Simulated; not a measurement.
Notes on Rb4Sn2SbAs3

```
CELL_PARAMETERS angstrom
0.11495 -0.11793 7.02752
7.32870 -3.62841 3.69277
7.40854 3.99357 -3.46138
ATOMIC_POSITIONS crystal
Rb 0.33255 0.02108 0.69186
Rb 0.65830 0.98795 0.30448
Rb 0.16374 0.69364 0.01543
Rb 0.83585 0.30650 0.98748
Sn 0.24987 0.50445 0.49715
Sn 0.76332 0.49565 0.50896
As 0.31448 0.78508 0.42516
As 0.67830 0.21548 0.57706
Sb 0.18574 0.41529 0.79283
As 0.81252 0.58006 0.21718
```

The numbers come from plane-wave PAW DFT: PBE, no spin polarisation, 420 eV, 4×3×3 Γ-centred k points, gaussian occupations (width 0.1849 eV). Nothing was relaxed.

Problem. Is it stable against the elements?

Solution. -0.37 eV an atom against the elements' usual phases (free molecules for gases, crystals otherwise, with no correction for O₂ or N₂), so it is bound against them; other compounds may still compete. Relaxing would lower it.

Problem. Where is the largest force?

Solution. The largest is on Sn6: 1.75 eV/Å, components (-0.97, -0.79, -1.22). It makes 67° with the line to a nearest neighbour, As7 at 2.66 Å.

Problem. Is the cell too large or too small?

Solution. The pressure is 0.8 GPa (compression positive), so with the atoms held at these fractions the cell would first expand; the forces are large, so a full relaxation may end otherwise. The principal stresses 0.1, 0.3, 2.0 GPa differ, so its shape would change too.

Problem. How is the charge shared?

Solution. Bader charges in e: Rb +0.75, Sn +0.52, Sb -0.89, As -1.05. In the mean Rb gives up most and As takes most.

Problem. What do density and ELF say about some of the short contacts?

Solution. Sn–As at 2.59 Å: least valence density 0.46 e/Å³ and ELF 0.61 there. Sn–Sb at 2.68 Å: least valence density 0.44 e/Å³ and ELF 0.60 there. Rb–Sn at 3.54 Å: least valence density 0.07 e/Å³ and ELF 0.05 there, a closed-shell (ionic or weak) contact. Both are smooth PAW fields, read partly inside the augmentation spheres.

Problem. What is the character of the valence top and the conduction bottom?

Solution. Within 0.7 eV of the edges, the states project mainly on As p (74 %) and Sb p (18 %) below the gap and on As p (36 %), Sn s (23 %) and Sb p (15 %) above it.

Problem. Metal or insulator? Give the gap.

Solution. The gap on the k mesh is 0.82 eV; the mesh may miss the band edges, so the true gap of this level can be smaller.

Origin: a cell with a point defect, so it need not be a known compound. Caveats: an odd or shifted mesh can miss the band edges, so this level's true gap may be smaller; no spin-orbit coupling, which can shift this gap by tenths of an eV; atoms or cell far from equilibrium; wide smearing.

The run behind this (10 atoms in its input) needed 2.5 min (wall time) on 2 threads (processor not recorded). The program was a development build.
